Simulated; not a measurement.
## Energy ranking of Mn3AlN4 structures

All numbers below come from DFT PBE, scalar-relativistic, plane waves, PAW. All cells share a 420 eV cutoff and Γ-centred k meshes spaced at most about 0.3 Å⁻¹ (about 0.25 or finer for metals, 2π included). Spin is collinear in cells that carry moments; the others ran without spin or lost their moments.

Energies over the elements count from the elements' standard structures at the same level (N₂ as a molecule), with no fitted energy shifts.

These are static total energies at zero pressure. The comparison covers the computed candidates alone. The k mesh leaves some 4 meV/atom of noise in the energy of each metallic cell. A magnetic state wasn't ruled out in cells without spin, among them P-43m. The magnetic state reached may not be the lowest.

Invented guesses were relaxed alike, and ends that match in structure, energy and magnetic state were merged. ΔE counts from the first row. Coordination counts N atoms around Al and Mn (those within 1.25 times the shortest such distance or 1.15 times the sum of covalent radii, 1.27 where that leaves under three). The ends were matched against large subsets of the Crystallography Open Database and the Materials Project, so a missing match doesn't prove that a structure is unreported.

| # | reached from | type and space group | atoms | Å³/atom | coordination | ΔE (meV/atom) | gap on mesh (eV) | moments | in databases |
| --- | --- | --- | --- | --- | --- | --- | --- | --- | --- |
| 1 | a cell proposed by chemical analogy | I-42m (No. 121) | 8 | 10.5 | Mn 4, Al 4 | 0 | 0.00 | opposed, unequal moments (Mn +1.9, Mn -2.3 μB) | no match |
| 2 | Ca3CdO4 type (P4/mmm) | P4/mmm (No. 123) | 8 | 8.6 | Mn 6, Al 6 | 19 | 0.00 | parallel, 2.5 μB | no match |
| 3 | a cell proposed by chemical analogy | I4/mmm (No. 139) | 8 | 8.7 | Mn 6, Al 6 | 32 | 0.00 | parallel, 2.6 μB | no match |
| 4 | Mg3CuO4 type (Pm-3m) | Pm-3m (No. 221) | 8 | 8.8 | Mn 6, Al 6 | 34 | 0.00 | parallel, 2.7 μB | no match |
| 5 | MgZn3S4 type (P-43m) | P-43m (No. 215) | 8 | 9.9 | Mn 4, Al 4 | 44 | 0.00 | none | no match |
| 6 | a cell proposed by chemical analogy | I-42m (No. 121) | 8 | 9.9 | Mn 4, Al 4 | 64 | 0.00 | none | no match |

The lowest: Space group I-42m (No. 121), tetragonal, a = 4.394 Å, c = 8.688 Å. Al is surrounded by 4 N at 1.88 Å; Mn on a site of symmetry -4 is surrounded by 4 N at 1.89 Å; Mn on a site of symmetry -42m has 4 N at 1.92 Å; N is surrounded by 1 Al at 1.88 Å and 3 Mn at 1.89–1.92 Å. Its energy over the elements is −0.44 eV/atom. Whether it is stable depends on the other phases of the system, which aren't compared here. An observed structure of this formula, if there is one, may be missing.

```
CELL_PARAMETERS angstrom
-2.19715 2.19715 4.34411
2.19715 -2.19715 4.34411
2.19715 2.19715 -4.34411
ATOMIC_POSITIONS crystal
Al 0.00000 0.00000 0.00000
Mn 0.25000 0.75000 0.50000
Mn 0.75000 0.25000 0.50000
Mn 0.50000 0.50000 0.00000
N 0.37236 0.88015 0.00000
N 0.88015 0.37236 0.00000
N 0.11985 0.11985 0.49221
N 0.62764 0.62764 0.50779
```

The second: Space group P4/mmm (No. 123), tetragonal, a = 2.897 Å, c = 8.221 Å. Al is surrounded by 6 N at 2.03–2.05 Å; Mn on a site of symmetry 4mm is surrounded by 6 N at 1.99–2.12 Å; around Mn on a site of symmetry 4/mmm lie 6 N at 2.05–2.08 Å; N on a site of symmetry 4mm is surrounded by 1 Al at 2.03 Å and 5 Mn at 2.05–2.08 Å; 2 more sites not described. Counting N atoms around Al and Mn, the first has Mn 4, Al 4 and the second has Mn 6, Al 6. Cells relaxed within their symmetry can be saddle points. Some structure types and database cells were kept out of the candidates from the start, so a known form may be missing.
